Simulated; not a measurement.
The system is SnGe.

```
Sn Ge
1.0
     0.00000    2.90110    2.90110
     2.90110    0.00000    2.90110
     2.90110    2.90110    0.00000
Sn Ge
1 1
Direct
  0.50000 0.50000 0.50000
  0.00000 0.00000 0.00000
```

The cell was built by a generator and needn't be a form met in nature.

```yaml
Program: an electronic-structure code
Task: relaxation of cell and atoms
Functional: B3LYP
Potentials_or_basis: built-in PAW
Cutoff: "420 eV (not typed: the program's choice for these potentials)"
k_mesh: 4 × 4 × 4
Occupations: fermi-dirac, width 0.05 eV
Spin: no spin polarisation
```

At the start: volume 24.42 Å³/atom.

How do energy, volume and symmetry change on relaxing?

It ends after 5 steps and the volume is 26.14 Å³/atom (+7.1 %); space group Fm-3m (No. 225, to 0.05 Å).

Step by step:
| step | energy change (eV) | largest force (eV/Å) | volume (Å³) |
| --- | --- | --- | --- |
| 1 | 0.0000 | 0.0000 | 48.83 |
| 2 | -0.0277 | 0.0000 | 54.31 |
| 3 | -0.0395 | 0.0000 | 52.51 |
| 4 | -0.0397 | 0.0000 | 52.28 |
| 5 | -0.0404 | 0.0000 | 52.28 |

Final structure:
```yaml
crystal:
  lattice:
    - [0.00000, 2.96780, 2.96780]
    - [2.96780, 0.00000, 2.96780]
    - [2.96780, 2.96780, 0.00000]
  atoms:
    - { symbol: Sn, position: [0.50000, 0.50000, 0.50000] }
    - { symbol: Ge, position: [0.00000, 0.00000, 0.00000] }
```

Caveat: the k mesh is coarse (spacing up to 0.47 Å⁻¹), so the values aren't converged, least of all with exact exchange; the plane-wave basis is chosen anew once the cell has moved, so the energies of steps on either side of that aren't comparable; the PAW data sets come from PBE, with cores solved anew for the run's functional, which leaves a small shift of forces and pressure.

Cost: the B3LYP cell relaxation behind this (2 atoms in its input) needed 36 s of wall time on 2 threads of Arm Neoverse V2, with a peak memory of 0.76 GiB. The command was `dft run input.yaml --threads 2 --pin off --max-ram 5632MiB --backend cpu --events-out ev --progress --plain --runs-dir out`. The host was shared with other jobs. The program was a development build.
